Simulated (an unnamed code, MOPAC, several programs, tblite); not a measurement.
Many methods on one cell: LaBi (zincblende)

LaBi (zincblende), relaxed with r2SCAN in the unnamed code, was computed with several methods. The symmetry is F-43m (No. 216, cubic); conventional cell a = 7.388 Å, 50.41 Å³ an atom. Around La lie 4 Bi at 3.20 Å; around Bi lie 4 La at 3.20 Å. The structure was generated, not taken from experiment, and needn't be the ground state; spin polarisation is off.

```
La Bi
1.0
     0.00000    3.69402    3.69402
     3.69402    0.00000    3.69402
     3.69402    3.69402    0.00000
La Bi
1 1
Direct
  0.00000 0.00000 0.00000
  0.25000 0.25000 0.25000
```

Gaps and times are for a single point on this cell; volume and bulk modulus come from each method's own relaxation or energy curve at fixed shape. Times are rough, from shared hosts (Arm Neoverse V1), and each method has its own mesh and cell size. A dagger marks a closed or tiny gap in a crystal that DFT finds insulating: a failure of the method or a wrong SCF state. PM7 (MOPAC): levels, charges or heat of formation failed a check of plausibility, so no values are given. PM7 (MOPAC), GFN1-xTB (tblite), GFN2-xTB (tblite) treat a cluster of cells at its zone centre, which samples few k points: where these miss a band edge, the gap comes out too large for that reason alone. Gaps from k meshes are read at a limited set of points (mesh, symmetry points, PBE's band edges), so each method's own least gap may be somewhat smaller. xTB and the PM methods were fitted mostly to molecules, and can miss a solid's gap by electronvolts. d marks a direct gap, i an indirect one (no mark: not told apart), a dash a value that wasn't computed or didn't pass its checks.

```csv
method,kind,gap (eV),own volume (Å³/atom),bulk modulus (GPa),atoms computed,processor time
light PBE (260 eV and a coarse mesh),light plane-wave,1.17 d,–,–,2,1 s
PBE,semilocal,1.24 d,50.82,29,2,4.2 s
GFN1-xTB (tblite),tight binding,0.00†,53.12,13,64,–
GFN2-xTB (tblite),tight binding,0.00†,–,–,64,–
r2SCAN,semilocal,1.48 d,50.41,32,2,11 s
PM7 (MOPAC),semi-empirical,–,–,–,64,–
```

Against r2SCAN (1.48 eV) and with closed or daggered gaps left aside, the nearest gap at the points sampled is that of PBE (-0.24 eV) and the farthest that of light PBE (260 eV and a coarse mesh) (-0.31 eV). r2SCAN is only a yardstick of convenience: semilocal gaps usually lie below measured ones, which GLLB-SC and hybrids aim to mend.

Volumes against r2SCAN's: PBE +0.8 %, GFN1-xTB (tblite) +5.4 %.

Runs without a result: GLLB-SC (GPAW) (single point), PBE/single zeta (GPAW) (single point).

Spin-orbit coupling is left out; in compounds of Pb, Bi, Tl or Hg it can lower a gap by up to about 1 eV, split its edges or invert the bands.
